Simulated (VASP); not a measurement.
Write the native input for VASP 6.6.1 that does the following.

- Task: relaxation of cell and atoms
- Functional: PBE
- Potentials or basis: VASP PAW PBE potentials, release 64 (Bi_d, Se)
- Cutoff: 600 eV
- k mesh: 8 × 8 × 8
- Occupations: gaussian, width 0.03 eV
- Spin: no spin polarisation
- Further INCAR settings: ALGO = Normal; EDIFF = 1e-07; IBRION = 2; EDIFFG = -0.005; NSW = 90; ISIF = 3

The structure of BiSe lies in POSCAR:

```
BiSe                                    
1.0
    3.7099310105      0.0000000000      0.0000000000
    0.0000000000      3.7099310105     -0.0000000000
    0.0000000000      0.0000000000      3.7099310105
  Bi              Se            
     1     1
Direct
     0.0000000000000000    0.0000000000000000    1.0000000000000000
     0.5000000000000000    0.5000000000000000    0.5000000000000000
```

The cell was built by a generator and needn't be a form met in nature.

The input as run:

INCAR

```
SYSTEM = BiSe
ALGO     = Normal         ! electronic algorithm
EDIFF    = 1E-7           ! SCF threshold, eV
EDIFFG   = -0.005         ! ionic threshold
ENCUT    = 600            ! plane-wave cutoff, eV
GGA      = PE             ! functional
IBRION   = 2              ! ionic algorithm
ISIF     = 3              ! what is computed and relaxed
ISMEAR   = 0              ! smearing method
LASPH    = .True.         ! aspherical terms in the spheres
LCHARG   = .False.        ! write CHGCAR
LREAL    = .False.        ! projectors in reciprocal space
LWAVE    = .False.        ! write WAVECAR
NELM     = 80             ! most SCF steps
NSW      = 90             ! ionic steps
PREC     = Accurate       ! precision mode
SIGMA    = 0.03           ! smearing width, eV
```

KPOINTS

```
k-points
0
Gamma
  8 8 8
  0 0 0
```

Potentials or basis: VASP PAW PBE potentials, release 64 (Bi_d, Se).

The run is started by

```console
$ cat potpaw_PBE.64/Bi_d/POTCAR potpaw_PBE.64/Se/POTCAR > POTCAR
$ mpirun -np 1 vasp_std > vasp.out
```

Results of the run:

| Quantity | Value |
| --- | --- |
| Relaxed volume | 25.56 Å³/atom |
| Relaxed cell | a = 3.711 Å, b = 3.711 Å, c = 3.711 Å, α = 90.00°, β = 90.00°, γ = 90.00° |
| Space group after relaxing (to 0.05 Å) | Pm-3m (No. 221) |
| Energy gained by relaxing | 0.0 meV/atom |
| Ionic steps | 3 |
| Pressure after relaxing | 0.0 GPa |
| Band gap on the k mesh | none (metal or under the smearing width) |

Caveat: spin-orbit coupling is left out, which moves the levels of the heavy elements.

Run time: 50 s on 1 thread of AMD EPYC 7R13 Processor (Zen 3) (shared host), peak memory 0.16 GiB.
